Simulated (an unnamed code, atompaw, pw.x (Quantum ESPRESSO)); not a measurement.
**Equation-of-state test of one PAW (atompaw) potential (Li (Z = 3))**

* Element: lithium
* Generator: atompaw 4.2.0.5
* Type: PAW
* Functional: PBE
* Relativity: scalar-relativistic
* Frozen core: [He]
* Valence charge: 1
* Reference configuration: 2s1 2p0
* Partial waves: 2s (bound): rc 2.60 bohr; 2s channel at 2.75 Ry: rc 2.60 bohr; 2p (bound, empty): rc 3.00 bohr; 2p channel at 0.7 Ry: rc 3.00 bohr; 3d channel at 0.45 Ry: rc 3.00 bohr; 3d channel at 0.85 Ry: rc 3.00 bohr
* Local potential: ultrasoft scheme with l = 3 at 0 Ry, radius 3.00 bohr
* Core correction: smooth core density matched at 2.45 bohr
* Augmentation charge: sinc compensation charge, radius 2.20 bohr; PAW radius 3.00 bohr; waves and projectors: custom polynom gramschmidtortho

Crystal test: bcc Li in pw.x 7.5, no spin, 13³ k-points, Fermi–Dirac smearing 0.01 Ry, cutoffs 40/400 Ry. The reference is all-electron LAPW (unnamed code) with the same functional, mesh and smearing; V0 and B0 come from Birch–Murnaghan fits to the pressures at five volumes. Errors are pseudo minus all-electron; Δ is the rms difference of the E(V) curves that follow from these fits, minima aligned, over ±6 % about the mean V0. Mesh and smearing are coarse, so the numbers serve the comparison and aren't converged zero-temperature values; the lattice is a test structure that the element need not adopt.

```csv
V (Å³/atom),P all-electron (GPa),P pseudo (GPa)
19.352,0.71,0.73
19.862,0.30,0.33
20.371,-0.05,-0.04
20.880,-0.38,-0.36
21.390,-0.67,-0.66
```

All-electron: a0 = 3.436 Å (V0 = 20.29 Å³/atom), B0 = 13.8 GPa.

Pseudopotential: mean pressure error (GPa): +0.02; a0 (Å): 3.438; a0 error (%): +0.04; B0 error (%): +0.6; Δ (meV/atom): 0.1. The largest radius (3.00 bohr) exceeds half the bond length (2.82 bohr), so the spheres overlap, which is one possible source of error among others.

Q: At the middle volume, how do free energy and pressure move when the wave cutoff is lowered (ecutrho held at 400 Ry)?

A:

```
cutoff (Ry)  shift of F (meV/atom)  shift of P (GPa)
         18                   +0.0             +0.00
         24                   +0.0             +0.00
         32                   +0.0             +0.00
```

The run at the middle volume (84 k-points, 12 iterations) took about 11 s on one core of a shared host (AMD EPYC 7R43 64-Core Processor, 256 threads, 1004 GiB, load 48).
